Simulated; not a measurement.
## Ionic part of the dielectric constant of Rh₂S₃, mode by mode

Level of theory: DFT PBE, scalar-relativistic, plane waves, PAW. Settings: 420 eV plane-wave cutoff, Γ-centred 12×12×2 mesh, fixed occupations. No spin polarisation. Phonons by linear response, acoustic sum rule imposed.

Space group P6_3/mmc (No. 194), hexagonal, a = 3.457 Å, c = 18.726 Å. Rh has 3 S at 2.33 Å and 3 S at 2.51 Å; S on a site of symmetry 3m is surrounded by 3 Rh at 2.33 Å; around S on a site of symmetry -6m2 lie 6 Rh at 2.51 Å.

The cell was found from a structure generator's guess, not taken from experiment. Modes under 40 cm⁻¹ are poorly fixed. No dispersion correction is applied, so modes and constants that involve weak contacts between layers, chains or molecules come out too soft.

The primitive cell has V = 193.80 Å³ and ε∞,zz = 5.822. Each polar mode adds Δε = (4.92064×10⁷/V)·S/ν² along z, with S its oscillator strength in e²/amu, ν in cm⁻¹ and V in Å³.

Task: From these modes, find each Δε and ε0,zz.
```
ν (cm⁻¹)  S_zz (e²/amu)
  211.48        0.05788
  364.77        0.00575
```

Result:
| ν (cm⁻¹) | Δε |
| --- | --- |
| 211.48 | 0.33 |
| 364.77 | 0.01 |

The sum is 0.34, so ε0,zz = 6.16; the run's tensor has 6.16.

Task: Where do the longitudinal modes lie for a wave vector along z?

Result: At 217.35, 365.12 cm⁻¹. The Lyddane–Sachs–Teller product Π(ν_LO/ν_TO)² = 1.06 agrees with ε0/ε∞ = 1.06.

Time and hardware: the PBE phonon run behind this took 7.8 min on 3 threads of Intel Xeon Platinum 8259CL (Skylake/Cascade Lake), with a peak memory of 4.1 GiB. The command was `dft run input.yaml --threads 3 --pin off --max-ram 7680MiB --backend cpu --events-out ev --progress --plain --runs-dir out`. The host was shared, so the time is rough. The program was a development build.
